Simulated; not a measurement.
Co, beta-Sn type: geometry optimisation

The calculation used an electronic-structure code, DFT, LDA (PW92), plane waves (420 eV) with PAW, scalar-relativistic. The PAW files were generated under PBE, with cores re-solved for the functional.

k-point mesh 15×15×10, Fermi-Dirac smearing 0.05 eV, starting moments 1.70 ×2 μB. Cell and atoms relax.

Starting structure:

```yaml
crystal:
  lattice:
    - [-2.1999784191, 2.1999784191, 1.2011882168]
    - [2.1999784191, -2.1999784191, 1.2011882168]
    - [2.1999784191, 2.1999784191, -1.2011882168]
  atoms:
    - { symbol: Co, position: [0.0, 0.0, 0.0], spin: 1.7 }
    - { symbol: Co, position: [0.75, 0.25, 0.5], spin: 1.7 }
hamiltonian:
  xc: lda
  pseudopotentials:
    kind: paw
    paw:
      Co: "pseudopotentials/Co.paw"
basis:
  ecutwfc: 420
  fft_grid_basis: typed
kpoints:
  mp_grid: { grid: [15, 15, 10], shift: [0, 0, 0] }
magnetization:
  spin_polarized: true
scf:
  occupations: { method: fermi_dirac, width: 0.05 }
relax:
  max_steps: 60
  f_tol: 0.01
  cell: {}
```

Task: What cell does the relaxation end in?

Result: P6_3/mmc (spin ignored) with a = 2.430 Å, c = 3.916 Å (c/a = 1.612); 10.01 Å³ per atom against 11.63 at the start (-13.9 %).

The cell has left the beta-Sn structure type; it ends in P6_3/mmc.

Task: How much energy does the relaxation gain?

Result: 641.6 meV per atom.

Path of the relaxation (the plane waves are chosen anew near the end, which can shift the energy a little):

```csv
step,E − E(final) (meV/atom),V (Å³/atom),P (GPa),max force (eV/Å)
0,641.58,11.627,-9.23,0.000
1,625.92,11.318,-4.31,0.001
2,620.90,11.045,0.74,0.001
3,620.80,11.079,0.11,0.000
4,618.53,11.181,-1.85,0.001
5,598.58,11.420,-7.23,0.003
6,536.39,11.344,-9.27,0.008
7,453.92,11.076,-9.65,0.009
8,367.14,10.535,-2.45,0.009
9,288.61,10.212,-1.74,0.008
10,257.02,9.867,-1.46,0.036
11,249.55,9.822,0.16,0.067
12,241.46,9.723,-3.24,0.045
13,239.39,9.695,0.83,0.026
14,239.20,9.698,-0.02,0.002
15,239.20,9.699,0.00,0.000
16,133.50,9.699,13.98,0.017
17,93.50,9.697,12.30,0.004
18,46.97,9.847,6.01,0.043
19,12.98,9.890,2.72,0.022
20,8.69,9.975,-0.59,0.001
21,8.57,9.958,-0.01,0.000
22,1.24,9.958,1.46,0.001
23,0.18,10.001,0.23,0.000
24,0.13,10.009,0.01,0.000
```

The k-point mesh keeps fewer symmetry operations than the starting structure has, so the cell can leave it.

Task: Which magnetic state does it end in?

Result: ferromagnetic, net 1.51 μB per atom; moments 1.55 ×2 μB.

Timing: the run behind this (2 atoms in its input) took 4.9 min (wall time) on 2 threads (processor not recorded). The program was a development build.
